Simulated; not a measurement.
# LiCl: single run

Input:

```yaml
crystal:
  lattice:
    - [0.00467026, 2.44316397, 2.40315691]
    - [2.44336146, 0.01270291, 2.39512326]
    - [2.45763724, 2.4494071, -0.00157388]
  atoms:
    - { symbol: Li, position: [0.995762, 0.988107, 0.020472] }
    - { symbol: Cl, position: [0.472891, 0.512728, 0.475275] }
kpoints:
  mp_grid: { grid: [6, 6, 6], shift: [0.0, 0.5, 0.5] }
magnetization:
  spin_polarized: false
scf:
  occupations: { method: fermi_dirac, width: 0.3 }
  n_extra_bands: 0
  max_iter: 60
hamiltonian:
  pseudopotentials: { kind: paw }
  xc: r2scan
basis:
  ecutwfc: 500
output:
  forces: true
  stress: true
  eigenvalues: true
```

Run with:

```bash
dft run input.yaml --threads 1 --pin off --max-ram 2560MiB --backend cpu --events-out ev --progress --plain --runs-dir out
```

Origin of the cell: a known structure type with other elements, at an estimated volume, so it need not be a known compound.

Output:

```
Error: inconsistent input (scf.n_extra_bands, scf.occupations.method): n_bands = 5 leaves no empty band above the 5 bands per channel that the deck's 10 electrons occupy, and the occupations search for the Fermi level (a smearing at a finite width, or tetrahedra): a level found among occupied bands alone can fill a metal as an insulator; raise scf.n_extra_bands until at least 6 […]
```

What went wrong?

It holds too few bands: `scf.n_extra_bands` typed as 0; `scf.occupations` typed as { method: fermi_dirac, width: 0.3 }. The input was rejected before any iteration.

Cost: the run behind this (2 atoms in its input) lasted 0.07 s of wall time on one thread of Arm Neoverse V2. The host was shared, and the program was a development build.
